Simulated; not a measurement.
An added Al started as a split pair with a P atom in zincblende InP, 65 atoms, charge 0

All numbers come from an electronic-structure code (PAW, plane waves, no spin–orbit coupling) at the single k point (¼, ¼, ¼) without its symmetry partners. The atoms were relaxed with PBEsol in a fixed cell; other functionals are single points on those atoms unless said otherwise. The valence top and gap of the host come from its small cell on a dense mesh, with the band extrema sought between the mesh points, lined up by the mean potential, PBEsol gap 0.57 eV, r²SCAN gap 1.11 eV.

Cell: a = 11.756 Å, b = 11.756 Å, c = 11.756 Å, α = 90.00°, β = 90.00°, γ = 90.00°.

Nearest atoms after relaxation, from the placed atom (for vacancies from the middle of the vacant sites): P at 2.40 Å, P at 2.58 Å, P at 2.58 Å, In at 2.63 Å, In at 2.94 Å, In at 2.94 Å, P at 3.22 Å, In at 3.35 Å.

Chemical potentials μ are those of reference phases of the elements at zero temperature by the same functional (the usual solids, diamond for C, grey Sn, and the molecules H2, N2, O2, F2, Cl2, Br2 and S8).

```
functional  E(defect) − E(host) − Σ nμ + q·E_VBM (eV)  monopole (eV)  alignment (eV)  formation energy at E_F = VBM (eV)  moment (μB)            wall time, shared host
    PBEsol                                       3.31           0.00            0.00                                3.31          1.0  26 s on NVIDIA H100 (relaxation)
    r²SCAN                                       3.99           0.00            0.00                                3.99          1.0               15 s on NVIDIA H100
```

r²SCAN one-electron levels near the gap (the ten most localised at most), from the host's valence top:

```csv
level (eV),spin,filling,atoms sharing it,element of the atom with most weight
-0.21,up,1.00,47.5,spread
-0.20,down,1.00,47.3,spread
-0.17,up,1.00,45.8,spread
-0.17,down,1.00,45.9,spread
0.50,up,1.00,9.0,P
0.57,down,1.00,8.6,P
1.24,up,1.00,18.6,Al
```

The charge may sit partly in a band of the host, at the cell's one k point and not at the band edge; then the formation energy is too high and the charge correction doesn't apply as it stands.

All elements are taken at their own reference at once; growth conditions shift these energies, within the limits that competing phases set.

One k point and a cell of this size can leave errors of several tenths of an eV in such numbers.
